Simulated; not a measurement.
# Energy, volume and coordination in Sr2Ge2As

Computed with DFT PBE, scalar-relativistic, plane waves, PAW. Settings: cutoff 420 eV, Γ-centred meshes spaced at most about 0.3 Å⁻¹, and about 0.25 Å⁻¹ or finer for metals (2π included), Gaussian smearing. No spin polarisation.

Temperature and zero-point effects are left out. Rows are sorted by volume; energies count from the lowest form computed. Coordination counts As or Ge atoms around Sr (for each partner element, those within 1.25 times its shortest distance or 1.15 times the sum of covalent radii, where it is the nearest in units of that sum or under 1.3).

```tsv
row	form	source	atoms	coordination	V (Å³/atom)	gap on mesh (eV)	ΔE (meV/atom)
1	Cmmm	invented	5	Sr 10	26.4	0	14
2	I4/mmm	invented	5	Sr 8	27.3	0	104
3	I4/mmm	invented	5	Sr 5	29.4	0	480
4	P-3m1	invented	5	Sr 7	30.0	0	0
5	P-6m2	invented	5	Sr 9	30.6	0	?
6	P4mm	invented	5	Sr 4	32.7	0	767
7	P-3m1	invented	5	Sr 6	34.6	0	302
```

The cell of row 5:

```xyz
5
Lattice="4.4038 0.0000 0.0000 -2.2019 3.8138 0.0000 0.0000 0.0000 9.0987" Properties=species:S:1:pos:R:3 pbc="T T T"
Sr    0.0000    0.0000    6.7542
Sr    0.0000    0.0000    2.3445
Ge    2.2019    1.2713    4.5493
Ge    0.0000    2.5425    0.0000
As    2.2019    1.2713    0.0000
```

Task: Estimate the missing energy, and say where the row ranks.

Result: 282 meV/atom, which puts it above row 2 and below row 7. Counting As or Ge atoms around Sr, row 5 has Sr 9 and the lowest form (row 4) has Sr 7.

An observed structure of this formula, if there is one, may be missing.

The k mesh leaves some 4 meV/atom of noise in the energy of each metallic cell. Cells relaxed within their symmetry can be saddle points. Some candidate types were left out of the draw beforehand, so a known form may be missing.
